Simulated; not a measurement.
Method: DFT PBE, scalar-relativistic, plane waves, PAW. Settings: cutoff 420 eV, Γ-centred meshes spaced at most about 0.3 Å⁻¹, and about 0.25 Å⁻¹ or finer for metals (2π included), Gaussian smearing. Collinear spin in cells that started with moments and kept them past the coarse steps, no spin elsewhere.

Temperature and zero-point effects are left out. All come from trial cells, and lower structures may exist.

Problem. Order these relaxed structures of CuNi by energy, lowest first, with the energy over the lowest of them.
A.

```
Cu Ni
1.0
     2.50650    0.00000    0.00000
     0.00000    2.50650    0.00000
     0.00000    0.00000    3.60927
Cu Ni
1 1
Direct
  0.50000 0.50000 0.50000
  0.00000 0.00000 0.00000
```

B.

```
Cu Ni
1.0
     2.81557    0.00000    0.00000
     0.00000    2.81557    0.00000
     0.00000    0.00000    2.87432
Cu Ni
1 1
Direct
  0.50000 0.50000 0.00000
  0.00000 0.00000 0.50000
```

Solution. A (0 meV/atom), B (38 meV/atom). Forms: A CuAu (L1_0) type, P4/mmm; B tetragonally distorted caesium chloride type, P4/mmm. Counting all near atoms (those within 1.25 times the shortest distance at each site; a plus sign parts nearer from farther groups): A has Cu 12, Ni 12; B has Cu 8+6, Ni 8+6. Even the lowest lies +0.05 eV/atom against the elements.

Trial moments died out on the coarse mesh in P4/mmm; another magnetic start might hold. Cells relaxed within their symmetry can be saddle points. Some types were kept out of the candidates beforehand, so the set may lack a known form.

Wall times with 2 atoms in the input, where recorded: PBE single point, 9 s; PBE cell relaxation (2 runs), 83 s to 8.7 min each. They ran on one thread of Intel Xeon at 2.7 GHz. Launch command: `dft run input.yaml --threads 1 --pin off --max-ram 2560MiB --backend cpu --events-out ev --progress --plain --runs-dir out`. Each time covers all that its run computed. The hosts were shared with other jobs. The program was a development build.
